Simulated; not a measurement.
ScPd3 single point

input.yaml

```yaml
crystal:
  lattice:
    - [4.026519, -0.001997, -0.00052]
    - [-0.001997, 4.028271, 0.001855]
    - [-0.00052, 0.001855, 4.031679]
  atoms:
    - { symbol: Pd, position: [0.97303, 0.465355, 0.515237] }
    - { symbol: Pd, position: [0.459161, 0.985968, 0.476153] }
    - { symbol: Pd, position: [0.525488, 0.504136, 0.981329] }
    - { symbol: Sc, position: [0.963426, 0.032173, 0.964694] }
kpoints:
  mp_grid: { grid: [5, 5, 5], shift: [0.5, 0.5, 0.0] }
magnetization:
  spin_polarized: false
scf:
  occupations: { method: cold, width: 0.0632 }
  lower_state_search: "off"
  max_iter: 200
hamiltonian:
  pseudopotentials: { kind: paw }
  xc: rpbe
basis:
  ecutwfc: 420
  fft_grid_basis: typed
output:
  forces: true
  stress: true
  eigenvalues: true
  bader: true
  populations: true
  elf: true
  write_potential: true
  volumetric_format: npy
  dos:
    e_range: [-12, 8]
    de: 0.05
    projected: { site_lists: { Pd: [Pd], Sc: [Sc] } }
  write_density: true
checkpoint:
  read: saved_state
```

Command:

```sh
dft run input.yaml --threads 2 --pin off --max-ram 2560MiB --backend cpu --events-out ev --progress --plain --runs-dir out
```

The saved state is an earlier solution for the same cell, perhaps on another mesh. 

Excerpt of what it printed:

```
Pseudopotentials: kind: paw
Pseudopotential: Pd, paw, valence charge 18, recommended cutoff 420 eV (normal), Pd.paw
Pseudopotential: Sc, paw, valence charge 11, recommended cutoff 420 eV (normal), Sc.paw
Functional definition: RPBE
  exchange = rpbe_x(kappa = kappa, mu = beta*pi^2/3)
  correlation = pbe_c(beta = beta)
Crystal: 4 atoms, lattice volume = 65.393 Å³
Basis set: ecut = 420 eV, 1309 PW (Γ), exchange–correlation on 54×54×54 points (8 copies of the dense FFT grid, shifted against one another)
Bands: 39, of which v1, the nominal top of the filled ones, is band 33 counted from 1 (32 counted from 0)
Symmetry: 1 space group operations
Space group: P1 (ITA 1), of the structure as read, at distance tolerance 4.0e-5 Å
k-points: 63 of 125 (time reversal used)
Initial density: read from a saved state, or passed on in memory by an earlier SCF of this step, an earlier step, the calling program or the single point that the run made first
Functional: x = rpbe, c = pbe(β = 0.0667)
SCF iter   1: F=—  Δρ=1.63e-3  dr2=6.16e-4
SCF iter   2: F=—  S|Δr|=    0.00e0  Δρ=8.60e-4  dr2=1.99e-4
SCF iter   3: F=—  S|Δr|=    0.00e0  Δρ=1.23e-4  dr2=1.48e-5
SCF iter   4: F=—  S|Δr|=    0.00e0  Δρ=4.61e-5  dr2=1.01e-6
SCF iter   5: F=-23084.7869 eV  S|Δr|=    0.00e0  Δρ=7.74e-6  dr2=4.84e-8
Free energy (F): -23084.7869 eV
Harris-Foulkes:  -23084.7869 eV  (|F-HF|=1.56e-8)
Internal energy: -23084.7854 eV  (E = F + TS)
E sigma→0 (E₀):  -23084.7864 eV
Entropy (-TS):   -0.0015 eV (-0.366 meV/atom)
Fermi energy:    17.1448 eV
--- Forces (eV/Å), atoms counted from 1 ---
  atom   1  Pd     0.7111     1.0278    -1.2979
  atom   2  Pd     0.2617    -0.0824    -0.0146
  atom   3  Pd    -1.5323     0.0964     0.6198
  atom   4  Sc     0.5595    -1.0416     0.6926
--- Stress (GPa, compression-positive) ---
        4.8701      -1.6851      -2.4605
       -1.6851       5.6486      -1.1660
       -2.4605      -1.1660       6.6633
  P = ⅓ Tr σ = 5.7273 GPa (57.273 kbar)
--- Löwdin populations: 4 sites ---
  site symbol       q [e]
     0     Pd     17.4057
     1     Pd     17.4457
     2     Pd     17.4217
     3     Sc     11.5040
  spilling = 0.0188 (of n_electrons = 65.0000)
--- Bader charges: 4 sites ---
  site symbol  charge [e]  shift [e]
     0     Pd     -0.5191     0.0000
     1     Pd     -0.5400     0.0001
     2     Pd     -0.5320     0.0000
     3     Sc      1.5910     0.0001
```

Origin: a strained cell with displaced atoms, so it need not be a known compound. Caveats: the k mesh is coarse if the cell is a metal; atoms or cell far from equilibrium; forces of this functional can be a tenth off on these datasets.

(1) How long did it run, and on what?

## Answers

(1) Cost: 43 s on 2 threads of Arm Neoverse N1, on a shared host, peak memory 0.46 GiB (start from a saved density).
